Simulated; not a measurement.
Theory: DFT PBE, scalar-relativistic, plane waves, PAW. Cutoff 420 eV, Γ-centred 12×12×8 mesh (4-atom cell), Gaussian smearing of 0.10 eV, no spin polarisation.

Formation energies are uncorrected and count from the elements' standard states at the same level.

Question: Find a candidate orthorhombic metal that holds Pb and 1 more element, with a formation energy near −0.19 eV/atom and about 24 Å³ per atom, in a cell of 4 atoms. Its symmetry should be Pmmn (No. 59).

Answer: LiPb, space group Pmmn (No. 59). Around Li lie 6 Pb at 2.96–3.14 Å, 4 Li at 3.30 Å and 2 Li at 3.73 Å; Pb is surrounded by 6 Li at 2.96–3.14 Å, 4 Pb at 3.34 Å and 2 Pb at 3.73 Å.

```
Li Pb
1.0
     3.72699    0.00000    0.00000
     0.00000    4.32333    0.00000
     0.00000    0.00000    5.98644
Li Pb
2 2
Cartesian
  0.0000 0.0000 3.8198
  1.8635 2.1617 2.1666
  0.0000 0.0000 0.8641
  1.8635 2.1617 5.1223
```

| Property | Result |
| --- | --- |
| Volume per atom | 24.11 Å³ |
| Density | 7.37 g/cm³ |
| Formation energy | −0.19 eV/atom |
| Gap on the 12×12×8 mesh of the 4-atom cell | 0 eV (a metal) |

The cell was found from a structure generator's guess, not taken from experiment. The answer needn't be unique; the calculation gave this one.

These runs have no spin–orbit coupling, which can matter for Pb. Symmetry constrained the relaxation, so the result can be a saddle point.

Wall times with 4 atoms in the input, where recorded: PBE single point, 3.7 s; PBE cell relaxation (2 runs), 55 s to 2.1 min each. They ran on one thread of Arm Neoverse V2. Launch command: `dft run input.yaml --threads 1 --pin off --max-ram 2048MiB --backend cpu --events-out ev --progress --plain --runs-dir out`. This isn't a like-for-like benchmark. The hosts were shared with other jobs. The program was a development build.
